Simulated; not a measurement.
Space group P4/mmm (No. 123). a = 2.926 Å, b = 2.926 Å, c = 11.897 Å, α = 90.00°, β = 90.00°, γ = 90.00°
```json
{"atom": "Al", "site": "2g", "symmetry": "4mm", "x": "0.0000", "y": "0.0000", "z": "0.8598"}
{"atom": "Al", "site": "2g", "symmetry": "4mm", "x": "0.0000", "y": "0.0000", "z": "0.3799"}
{"atom": "Ni", "site": "2h", "symmetry": "4mm", "x": "0.5000", "y": "0.5000", "z": "0.2603"}
{"atom": "Ni", "site": "1d", "symmetry": "4/mmm", "x": "0.5000", "y": "0.5000", "z": "0.5000"}
{"atom": "Pd", "site": "1c", "symmetry": "4/mmm", "x": "0.5000", "y": "0.5000", "z": "0.0000"}
```

Equation of state of this Al$_{4}$Ni$_{3}$Pd structure (not necessarily the ground state), with shape and atoms relaxed at each volume where symmetry leaves them free. It has no gap at any of these volumes. These are results of DFT PBE, scalar-relativistic, plane waves, PAW, not measurements.

Cutoff 420 eV; k points 12×12×4 on the computed 8-atom cell (Γ-centred); Gaussian smearing, width 0.10 eV; no spin polarisation.

```tsv
V (Å³/atom)	E − E(largest V) (meV/atom)	P (GPa)
11.202	61.62	26.82
11.584	8.00	18.39
11.966	-27.10	11.25
12.348	-46.48	5.18
12.730	-52.53	0.03
13.111	-47.24	-4.34
13.493	-32.33	-8.06
14.002	0.00	-12.14
```

Task: Fit a third-order Birch–Murnaghan equation, E = E0 + (9V0B0/16)·[(x − 1)³B0' + (x − 1)²(6 − 4x)] with x = (V0/V)^(2/3), to E(V).

Result: V0 = 12.73 Å³/atom, B0 = 158 GPa, B0' = 4.4.

Spin polarisation was left out, and a magnetic state may lie lower.

The cell was found from a structure generator's guess, not taken from experiment.

One of the runs behind this, the PBE cell relaxation (8 atoms in its input), took 1.7 min of wall time on one thread of Intel Xeon Platinum 8488C (Sapphire Rapids), with a peak memory of 0.67 GiB. Launch command: `dft run input.yaml --threads 1 --pin off --max-ram 2560MiB --backend cpu --events-out ev --progress --plain --runs-dir out`. The host was shared, and the program was a development build.
